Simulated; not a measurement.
**ZnCdS2 (ordering on zincblende): G0W0 against its settings**

ZnCdS2 as one 4-atom ordering (R3m) on the zincblende lattice, relaxed with r2SCAN; one-shot G0W0 without spin-orbit coupling. All values are calculated for a non-magnetic cell, which may be hypothetical.

```yaml
crystal:
  lattice:
    - [1.98358, 1.14522, 6.56592]
    - [-1.98358, 1.14522, 6.56592]
    - [0.00000, -2.29044, 6.56592]
  atoms:
    - { symbol: Zn, position: [0.00021, 0.00021, 0.00021] }
    - { symbol: Cd, position: [0.49800, 0.49800, 0.49800] }
    - { symbol: S, position: [0.36944, 0.36944, 0.36944] }
    - { symbol: S, position: [0.88235, 0.88235, 0.88235] }
```

Gaps are read over the mesh points alone. G0W0 values are finite-basis, finite-mesh values.
```tsv
start	potentials	frequency model	mesh	empty bands	screening cutoff (eV)	Kohn-Sham gap (eV)	G0W0 gap (eV)	rough cost
PBE	PAW	contour deformation	4×4×4	145	80	1.34	2.23	4 core-minutes
PBE	PAW	contour deformation	4×4×4	336	140	1.34	2.25	17 core-minutes
HSE06	PAW	contour deformation	4×4×4	336	140	2.44	2.84	26 core-minutes
LDA	PAW	contour deformation	4×4×4	336	140	1.07	2.13	17 core-minutes
r2SCAN	PAW	contour deformation	4×4×4	336	140	1.82	2.54	20 core-minutes
```

The quasiparticle gap on this mesh is 2.25 eV (direct at Γ), against 1.34 eV from PBE: +0.91 eV. Renormalisation factors Z lie between 0.74 and 0.79.

Raising bands and cutoff together moves the gap by +0.02 eV (80 to 140 eV); the last step is small, which bounds nothing strictly. Starting from HSE06 (2.44 eV against PBE's 1.34 eV) gives 2.84 eV, +0.59 eV from G0W0@PBE at the same screening cutoff. Starting from LDA (1.07 eV against PBE's 1.34 eV) gives 2.13 eV, -0.12 eV from G0W0@PBE at the same screening cutoff. Starting from r2SCAN (1.82 eV against PBE's 1.34 eV) gives 2.54 eV, +0.29 eV from G0W0@PBE at the same screening cutoff. r2SCAN runs take a wave cutoff of 500 eV.

With a shallow d shell on the cation, G0W0 converges slowly in bands and cutoff, so these values are in doubt.

Hardware used for the timed runs behind this: 2 threads of Arm Neoverse V1. The hosts were shared, and the program was a development build.
